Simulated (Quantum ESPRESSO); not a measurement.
**Ni2C: single point with PBE**

Ni2C, a slab with vacuum:

```
Ni C
1.0
     2.49200    0.00000    0.00000
    -1.24600    2.15814    0.00000
     0.00000    0.00000   21.05200
Ni C
4 2
Direct
  0.00000 0.00000 0.30876
  0.33333 0.66667 0.40538
  0.66667 0.33333 0.50200
  0.00000 0.00000 0.59861
  0.00000 0.00000 0.69124
  0.33333 0.66667 0.69124
```

The cell was built by a generator and needn't be a form met in nature.

```json
{
 "Program": "Quantum ESPRESSO 7.5",
 "Task": "single point",
 "Functional": "PBE",
 "Potentials or basis": "SSSP 1.3 efficiency PBE",
 "Cutoff": "748 eV",
 "Density cutoff": "5987 eV",
 "k mesh": "10 × 10 × 1",
 "Occupations": "cold, width 0.15 eV",
 "Spin": "collinear spin, ferromagnetic start",
 "Starting moments": "[1.0, 1.0, 1.0, 1.0, 0.0, 0.0] μB",
 "Mixing beta": "0.3",
 "Most SCF iterations": "120",
 "SCF threshold": "1.2e-09 Ry"
}
```

```yaml
Largest_force: 1.054 eV/Å
Band_gap_on_the_k_mesh: none (metal or under the smearing width)
Net_moment: 2.67 μB per cell
Absolute_moment: 3.07 μB per cell
Site_moments: Ni +0.76, +0.77, +0.71, +0.52; C -0.01, +0.03 μB
Valence_electrons_inside_the_program's_atomic_spheres: Ni 15.39, 15.45; C 1.76, 1.73
```

Forces on the atoms (eV/Å):
```
Ni   0.000  0.000  0.187
Ni   0.000  0.000 -0.103
Ni   0.000  0.000 -0.102
Ni   0.000  0.000 -1.054
C    0.000  0.000  0.945
C    0.000  0.000  0.127
```

Stress tensor (GPa, compression positive):
```
0.66 0.00 0.00
0.00 0.66 0.00
0.00 0.00 2.11
```

Levels at points of the mesh, in eV from the Fermi level:
Spin up:
```csv
k point,band 38,band 39,band 40,band 41,band 42,band 43,band 44,band 45
"(0.00, 0.00, 0.00)",-1.32,-1.32,-0.99,-0.99,-0.77,-0.77,-0.26,2.62
"(0.00, -0.50, 0.00)",-0.57,-0.54,-0.48,-0.13,1.15,2.08,2.47,3.53
```
Spin down:
```csv
k point,band 34,band 35,band 36,band 37,band 38,band 39,band 40,band 41,band 42,band 43
"(0.00, 0.00, 0.00)",-1.32,-1.32,-0.78,-0.78,-0.58,-0.58,-0.25,-0.25,-0.17,0.10
"(0.00, -0.50, 0.00)",-0.50,-0.01,0.13,0.18,0.19,0.28,0.29,0.47,1.48,2.42
```

Wall time 16 min on 1 thread of Intel(R) Xeon(R) Platinum 8259CL CPU @ 2.50GHz (Skylake/Cascade Lake), with other jobs on the host, peak memory 0.61 GiB.
